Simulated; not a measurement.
# Relaxing YSb in the zincblende type

First guess:

```xyz
2
Lattice="0.0000 3.2195 3.2195 3.2195 0.0000 3.2195 3.2195 3.2195 0.0000" Properties=species:S:1:pos:R:3 pbc="T T T"
Y     0.0000    0.0000    0.0000
Sb    1.6098    1.6098    1.6098
```

The calculation used DFT, PBE, PAW with the program's default frozen-core files, scalar-relativistic.

Cell and atoms relax within the symmetry of the start on a 10×10×10 k mesh with 0.03 eV Fermi–Dirac smearing.

The start is built from a prototype, known or not as a phase of this compound; the cutoff is 420 eV.

No spin–orbit coupling, which matters for the heavy atoms here.

**Question.** What is the pressure of the first guess?

**Answer.** 13.33 GPa.

**Question.** What does it relax to?

**Answer.** a = 6.951 Å, b = 6.951 Å, c = 6.951 Å, α = 90.00°, β = 90.00°, γ = 90.00° (conventional cell), 41.98 Å³ per atom:
Space group F-43m (No. 216). a = 6.951 Å, b = 6.951 Å, c = 6.951 Å, α = 90.00°, β = 90.00°, γ = 90.00°
```json
{"atom": "Y", "site": "4a", "symmetry": "-43m", "x": "0.0000", "y": "0.0000", "z": "0.0000"}
{"atom": "Sb", "site": "4d", "symmetry": "-43m", "x": "0.2500", "y": "0.2500", "z": "0.7500"}
```

**Question.** How much energy does the relaxation release?

**Answer.** 298 meV/atom.

Run time: the run behind this (2 atoms in its input) took 36 s of wall time on one thread (processor not recorded). The program was a development build.
